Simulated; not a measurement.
## Course of a relaxation: Cs2AlGaC6N6

The cell of Cs2AlGaC6N6 is invented: cyanide-bridged rock-salt net of two metals, 2 guest cations a cell (Fm-3m, No. 225). Lengths were set from tabulated atomic sizes, so they are only a guess.

```
CELL_PARAMETERS angstrom
0.00000 5.02850 5.02850
5.02850 0.00000 5.02850
5.02850 5.02850 0.00000
ATOMIC_POSITIONS crystal
Cs 0.25000 0.25000 0.25000
Cs 0.75000 0.75000 0.75000
Al 0.50000 0.50000 0.50000
Ga 0.00000 0.00000 0.00000
C 0.81147 0.18853 0.18853
C 0.18853 0.81147 0.18853
C 0.18853 0.18853 0.81147
C 0.18853 0.81147 0.81147
C 0.81147 0.18853 0.81147
C 0.81147 0.81147 0.18853
N 0.69514 0.30486 0.30486
N 0.30486 0.69514 0.30486
N 0.30486 0.30486 0.69514
N 0.30486 0.69514 0.69514
N 0.69514 0.30486 0.69514
N 0.69514 0.69514 0.30486
```

Level of theory: DFT PBE, scalar-relativistic, plane waves, PAW. Cutoff 420 eV, Gaussian smearing, Γ-centred meshes. Cell and atoms relax first on a coarse mesh and then on a finer one. In between, the cell is made exact in the group found at 0.06 Å. In metals the finer mesh still leaves noise of several meV/atom or more. The steps can't lower the symmetry of their start. No spin polarisation in the relaxation; trial moments died out in a coarse test.

Steps on the 4×4×4 mesh (16 atoms, 8 steps). The free energy counts from the last step; the plane-wave basis is renewed at times, which shifts energy and pressure.

| step | ΔF (meV/atom) | V (Å³/atom) | P (GPa) | largest force component (eV/Å) |
| --- | --- | --- | --- | --- |
| 1 | 145.6 | 15.89 | 13.01 | 2.302 |
| 2 | 27.7 | 17.18 | 3.12 | 1.250 |
| 3 | 9.8 | 17.76 | 0.75 | 0.390 |
| 4 | 8.5 | 17.98 | 0.11 | 0.044 |
| 5 | 8.5 | 18.01 | 0.01 | 0.002 |
| 6 | 0.3 | 18.01 | 0.61 | 0.011 |
| 7 | 0.3 | 18.14 | 0.14 | 0.025 |
| 8 | 0.0 | 18.14 | 0.15 | 0.026 |

The relaxed structure, after a last relaxation on the converged mesh:

```yaml
crystal:
  lattice:
    - [0.00000, 5.25980, 5.25980]
    - [5.25980, 0.00000, 5.25980]
    - [5.25980, 5.25980, 0.00000]
  atoms:
    - { symbol: Cs, position: [0.25000, 0.25000, 0.25000] }
    - { symbol: Cs, position: [0.75000, 0.75000, 0.75000] }
    - { symbol: Al, position: [0.50000, 0.50000, 0.50000] }
    - { symbol: Ga, position: [0.00000, 0.00000, 0.00000] }
    - { symbol: C, position: [0.79899, 0.20101, 0.20101] }
    - { symbol: C, position: [0.20101, 0.79899, 0.20101] }
    - { symbol: C, position: [0.20101, 0.20101, 0.79899] }
    - { symbol: C, position: [0.20101, 0.79899, 0.79899] }
    - { symbol: C, position: [0.79899, 0.20101, 0.79899] }
    - { symbol: C, position: [0.79899, 0.79899, 0.20101] }
    - { symbol: N, position: [0.68602, 0.31398, 0.31398] }
    - { symbol: N, position: [0.31398, 0.68602, 0.31398] }
    - { symbol: N, position: [0.31398, 0.31398, 0.68602] }
    - { symbol: N, position: [0.31398, 0.68602, 0.68602] }
    - { symbol: N, position: [0.68602, 0.31398, 0.68602] }
    - { symbol: N, position: [0.68602, 0.68602, 0.31398] }
```

The symmetry stays Fm-3m (No. 225). The volume per atom grows by 14.4 %, from 15.9 to 18.2 Å³. The shortest distance goes from 1.17 Å (C–N) to 1.19 Å (C–N). The energy falls by about 0.15 eV/atom (the start's value is from the coarse mesh). Cs is surrounded by 12 C at 3.75 Å and 12 N at 3.78 Å; around Al lie 6 N at 1.96 Å; Ga has 6 C at 2.11 Å; C has 1 N at 1.19 Å, 1 Ga at 2.11 Å, 4 C at 2.99 Å, 1 Al at 3.15 Å, 4 N at 3.70 Å, 4 Cs at 3.75 Å and 4 N at 3.92 Å; N is surrounded by 1 C at 1.19 Å, 1 Al at 1.96 Å, 4 N at 2.77 Å, 1 Ga at 3.30 Å, 4 C at 3.70 Å, 4 Cs at 3.78 Å, 1 N at 3.91 Å and 4 C at 3.92 Å.

- Volume per atom: 18.19 Å³
- Density: 2.96 g/cm³
- Energy over the elements: +0.08 eV/atom
- Gap on the 6×6×6 mesh of the 16-atom cell: 0 eV (a metal)

Energies over the elements count from the elements' standard structures at the same level (N₂ as a molecule), with no fitted energy shifts.

The last run used Gaussian smearing of 0.10 eV. The reference form of C is held partly by dispersion forces, which this level lacks. Symmetry constrained the relaxation, so the result can be a saddle point. In all, the 3 runs took 110 s on 1 thread of Intel(R) Xeon(R) Platinum 8488C (Sapphire Rapids) (shared host).
